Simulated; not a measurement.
**RbLaS$_{2}$, a known structure type with other elements, at an estimated volume**

```xyz
4
Lattice="2.1112 3.6567 0.0000 -2.1112 3.6567 0.0000 -2.1112 1.2189 7.6830" Properties=species:S:1:pos:R:3 pbc="T T T"
La    0.0000    2.4378    3.8415
S    -2.1112    3.6567    5.3635
S     0.0000    4.8756    2.3195
Rb    0.0000    0.0000    0.0000
```

Single point with r2SCAN, no spin polarisation. Cutoff 500 eV, PAW datasets, 7×7×7 Γ-centred k mesh, gaussian filling (width 0.0317 eV).

Stress: The pressure is 2.4 GPa (compression positive), so with the atoms held at these fractions the cell would first expand. The principal stresses 1.4, 3.0, 3.0 GPa differ, so its shape would change too.
Electronic structure: The gap is 2.94 eV, indirect (the least direct gap found is 3.12 eV). A semilocal functional usually gives too small a gap.
Band edges: Within 0.7 eV of the edges, the states project mainly on S p (87 %) below the gap and on La d (62 %) and La f (15 %) above it.
Formation energy: -2.17 eV an atom against the elements' usual phases (free molecules for gases, crystals otherwise, with no correction for O₂ or N₂), so it is bound against them; other compounds may still compete. Relaxing would lower it.

Origin: a known structure type with other elements, at an estimated volume, so it need not be a known compound. Caveats: f levels without a U or exact exchange are poorly placed.

Cost: the run behind this (4 atoms in its input) needed 48 s (wall time) on one thread (processor not recorded). The program was a development build.
